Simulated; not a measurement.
**Polymorphs of Mg3Zn2Te5**

Method: DFT PBE, scalar-relativistic, plane waves, PAW. Settings: cutoff 420 eV, Γ-centred meshes spaced at most about 0.3 Å⁻¹, and about 0.25 Å⁻¹ or finer for metals (2π included), Gaussian smearing. No spin polarisation.

The zero of energy is the elements' standard structures at the same level; no fitted shifts are applied.

Temperature and zero-point effects are left out. Larger cells and other orderings weren't all tried, so the list isn't exhaustive. The k mesh leaves some 4 meV/atom of noise in the energy of each metallic cell. Spin–orbit coupling, which can matter for Te, is left out. The reference form of Te is held partly by dispersion forces, which this level lacks.

Invented guesses were relaxed alike, and ends that match in structure were merged. ΔE counts from the first row. Coordination counts Te atoms around Mg and Zn (those within 1.25 times the shortest such distance or 1.15 times the sum of covalent radii, 1.27 where that leaves under three). The ends were matched against large subsets of the Crystallography Open Database and the Materials Project, so a missing match doesn't prove that a structure is unreported.

```tsv
#	reached from	type and space group	atoms	Å³/atom	coordination	ΔE (meV/atom)	gap on mesh (eV)	in databases
1	Mg and Zn ordered on rock salt sites	I4/mmm (No. 139)	10	25.7	Mg 6, Zn 6	0	0.00	no match
2	Mg and Zn ordered on rock salt sites	I4/mmm (No. 139)	10	25.7	Mg 6, Zn 6	0	0.00	no match
3	Mg and Zn ordered on rock salt sites	R-3m (No. 166)	10	25.7	Mg 6, Zn 6	10	0.00	no match
```

The first two are tied within the noise. The first: Space group I4/mmm (No. 139), tetragonal, a = 4.167 Å, c = 29.607 Å. Mg on a site of symmetry 4mm is surrounded by 6 Te at 2.95–2.99 Å; Mg on a site of symmetry 4/mmm has 6 Te at 2.95–3.04 Å; Zn is surrounded by 6 Te at 2.84–2.95 Å; Te on a site of symmetry 4mm has 5 Zn at 2.84–2.95 Å and 1 Mg at 2.99 Å; Te on a second site of symmetry 4mm has 1 Zn at 2.94 Å and 5 Mg at 2.95–3.04 Å; 1 more site not described. Its energy over the elements is −0.54 eV/atom. Whether it is stable depends on the other phases of the system, which aren't compared here. An observed structure of this formula, if there is one, may be missing.

```xyz
10
Lattice="-2.0835 2.0835 14.8035 2.0835 -2.0835 14.8035 2.0835 2.0835 -14.8035" Properties=species:S:1:pos:R:3 pbc="T T T"
Mg    0.0000    0.0000   17.7970
Mg    0.0000    0.0000   11.8100
Mg    0.0000    0.0000    0.0000
Zn    0.0000    0.0000    5.9778
Zn    0.0000    0.0000   23.6293
Te    0.0000    0.0000   20.7852
Te    0.0000    0.0000    8.8218
Te    0.0000    0.0000   26.5668
Te    0.0000    0.0000   14.8035
Te    0.0000    0.0000    3.0403
```

The second: Space group I4/mmm (No. 139), tetragonal, a = 4.163 Å, c = 29.682 Å. Around Mg on a site of symmetry 4mm lie 6 Te at 2.94–3.00 Å; Mg on a site of symmetry 4/mmm has 6 Te at 2.94–2.95 Å; Zn is surrounded by 6 Te at 2.92–2.97 Å; Te on a site of symmetry 4mm is surrounded by 5 Mg at 2.94–3.00 Å and 1 Zn at 2.97 Å; 2 more sites not described. Counting Te atoms around Mg and Zn, the first and the second both have Mg 6, Zn 6. Cells relaxed within their symmetry can be saddle points.
